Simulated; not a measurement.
An input (plane waves, PAW) for SrC2 (CaC2-type structure) that has something wrong with it:

```yaml
crystal:
  lattice:
    - [-2.0616505603, 2.0616505603, 3.4025188573]
    - [2.0616505603, -2.0616505603, 3.4025188573]
    - [2.0616505603, 2.0616505603, -3.4025188573]
  atoms:
    - { symbol: Sr, position: [0.0, 0.0, 0.0] }
    - { symbol: C, position: [0.4073355613, 0.4073355613, 0.0] }
    - { symbol: C, position: [0.5926644387, 0.5926644387, 0.0] }
basis:
  ecutwfc: "40 Ry/bohr"
  ecutrho_ratio: 4
kpoints:
  mp_grid: { grid: [12, 12, 12] }
hamiltonian:
  xc: pbe
scf:
  occupations: { method: gaussian, width: 0.05 }
  max_iter: 60
output:
  forces: true
  stress: true
```

Launched as:
```sh
dft run input.yaml --threads 2 --pin off --max-ram 2662MiB --backend cpu --events-out ev --progress --plain --runs-dir out
```

**Question.** What is wrong with it?

**Answer.** A cutoff in the wrong unit. Against the sound input: basis.ecutwfc: 420 → "40 Ry/bohr" (the cap on iterations is only a precaution).

What the program printed:

```
Error: YAML parse error: error: line 11 column 12: unknown unit factor `Ry/bohr`
  --> <input>:11:12
   |
```

The input was refused before any iteration. Cost: 0.06 s on 2 threads of AMD EPYC 7R43 64-Core Processor (Zen 3), on a shared host, peak memory 0.026 GiB. The run before the change (PBE, 420 eV, 12×12×12 mesh) gave:

| run | P (GPa) | gap on the mesh (eV) | cell moment (μB) | largest force component (eV/Å) |
| --- | --- | --- | --- | --- |
| sound | 0.0 | 1.70 | – | 0.004 |

The start was a prototype's sites filled with these elements; the Crystallography Open Database holds the compound in this structure.

Of that run: Kohn–Sham gaps of semilocal functionals lie under measured ones, often by a third or more.
